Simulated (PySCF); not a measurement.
ClH, in a box:

```xyz
2
Lattice="11.0000 0.0000 0.0000 0.0000 10.0000 0.0000 0.0000 0.0000 10.0000" Properties=species:S:1:pos:R:3 pbc="T T T"
Cl    6.0590    4.8425    5.3148
H     4.9670    5.1995    4.7532
```

Base run:

- Program: PySCF 2.14.0
- Functional: PBE
- Potentials or basis: 6-31g* (all-electron)
- k mesh: 1 × 1 × 1
- Occupations: fixed
- Spin: no spin polarisation

Its results: gap between the frontier levels 7.47 eV.

Task: After a change of settings the same cell gave: gap between the frontier levels 9.59 eV. Which change was it?
A. functional from PBE to r2SCAN; dispersion from none to D3(BJ)
B. functional from PBE to X3LYP
C. functional from PBE to SOGGA11
D. functional from PBE to TPSSh; dispersion from none to D3(BJ)

Result: B.

X3LYP gives the wider gap, since exact exchange removes part of the self-interaction.

Caveats: this is a molecule in a periodic box at the Γ point, so its band gap is the HOMO-LUMO gap; the basis of atomic orbitals isn't converged, which shifts pressures, moduli and gaps.

Cost: 5 timed runs behind this (inputs of 2 atoms) took 5.1 to 7.8 s of wall time each (median 5.2 s), on 2 threads of Intel Xeon at 2.5 GHz (Skylake/Cascade Lake). The hosts were shared with other jobs.
